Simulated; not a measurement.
Molecular dynamics on a 2×2×2 supercell (16 atoms) of LuAs (zincblende), relaxed with r2SCAN. Forces come from r2SCAN in a PAW code: a Nosé-Hoover thermostat at fixed volume, 800 K, steps of 3 fs. Classical nuclei, no spin polarisation; a few dozen steps show the first response, not equilibrium. The structure comes from a prototype and may be hypothetical.

```yaml
crystal:
  lattice:
    - [0.0, 6.3107593475, 6.3107593475]
    - [6.3107593475, 0.0, 6.3107593475]
    - [6.3107593475, 6.3107593475, 0.0]
  atoms:
    - { symbol: Lu, position: [0.0, 0.0, 0.0] }
    - { symbol: As, position: [0.125, 0.125, 0.125] }
    - { symbol: Lu, position: [0.0, 0.0, 0.5] }
    - { symbol: As, position: [0.125, 0.125, 0.625] }
    - { symbol: Lu, position: [0.0, 0.5, 0.0] }
    - { symbol: As, position: [0.125, 0.625, 0.125] }
    - { symbol: Lu, position: [0.0, 0.5, 0.5] }
    - { symbol: As, position: [0.125, 0.625, 0.625] }
    - { symbol: Lu, position: [0.5, 0.0, 0.0] }
    - { symbol: As, position: [0.625, 0.125, 0.125] }
    - { symbol: Lu, position: [0.5, 0.0, 0.5] }
    - { symbol: As, position: [0.625, 0.125, 0.625] }
    - { symbol: Lu, position: [0.5, 0.5, 0.0] }
    - { symbol: As, position: [0.625, 0.625, 0.125] }
    - { symbol: Lu, position: [0.5, 0.5, 0.5] }
    - { symbol: As, position: [0.625, 0.625, 0.625] }
kpoints:
  mp_grid: { grid: [2, 2, 2] }
hamiltonian:
  xc: r2scan
scf:
  occupations: { method: fermi_dirac, width: 0.069 }
md:
  ensemble: nvt_nose_hoover
  temperature: 800
  timestep: 3.0
  n_steps: 40
  initial_velocities: maxwell_boltzmann
  seed: 6673
```

Command: `dft run input.yaml --threads 4 --pin off --max-ram 3686MiB --backend cpu --events-out ev --progress --plain --runs-dir out`. It ended after 7.6 min on 4 threads of Arm Neoverse V2 (shared host); peak host memory 3.1 GiB.

```
step  t (fs)  T (K)  free energy F from step 0 (meV/atom)  kinetic energy (meV/atom)  largest force (eV/Å)
   0       0    800                                   0.0                       96.9                  0.00
   1       3    794                                   0.7                       96.3                  0.19
   2       6    778                                   2.7                       94.3                  0.37
   3       9    751                                   6.0                       91.0                  0.56
   4      12    715                                  10.4                       86.6                  0.75
   5      15    671                                  15.7                       81.4                  0.93
   6      18    622                                  21.7                       75.4                  1.10
   7      21    569                                  28.2                       69.0                  1.26
   8      24    515                                  34.9                       62.4                  1.41
   9      27    461                                  41.6                       55.9                  1.54
  10      30    411                                  47.9                       49.8                  1.65
  11      33    365                                  53.6                       44.3                  1.73
  12      36    327                                  58.5                       39.6                  1.79
  13      39    296                                  62.4                       35.9                  1.83
  14      42    275                                  65.2                       33.4                  1.83
  15      45    264                                  66.8                       32.0                  1.81
  16      48    263                                  67.3                       31.8                  1.77
  17      51    271                                  66.7                       32.9                  1.70
```

The temperature starts at 800 K, is lowest at step 16 (263 K, 48 fs) and ends at 271 K. The thermostat hasn't had time to restore it. The atoms start on their lattice sites with kinetic energy alone, so much of it first passes into potential energy. By the last step the atoms have moved 0.16 Å in the root mean square, the drift of the whole cell taken out, 0.27 Å at most. The job's limit cut the run after 17 of 40 steps.

Positions (Å) and forces (eV/Å) at step 17:
```
Lu  -0.016   0.089  -0.059    -0.141   0.456   0.275
As   1.599   1.729   1.532    -0.444  -0.473   0.585
Lu   3.175   3.095  -0.075     0.526   0.970   0.026
As   4.947   4.753   1.648    -1.303   0.348  -1.011
Lu   3.123   0.002   3.159     0.299   0.607  -0.513
As   4.685   1.781   4.626     0.103  -0.880   0.119
Lu   6.450   3.184   3.084    -1.152  -0.058   0.583
As   7.817   4.762   4.613     0.904   0.148   1.147
Lu  -0.059   3.215   3.279     1.205   0.178  -0.261
As   1.677   4.878   4.850    -0.261  -1.066   0.026
Lu   3.109   6.332   3.126     1.021  -0.996   0.059
As   4.743   7.827   4.628     0.000  -0.116   0.820
Lu   3.108   2.983   6.381    -0.198   0.926   0.286
As   4.799   4.703   7.928    -1.002  -0.285   0.008
Lu   6.291   6.210   6.341    -0.088   0.392  -0.541
As   7.742   7.743   8.053     0.531  -0.152  -1.608
```
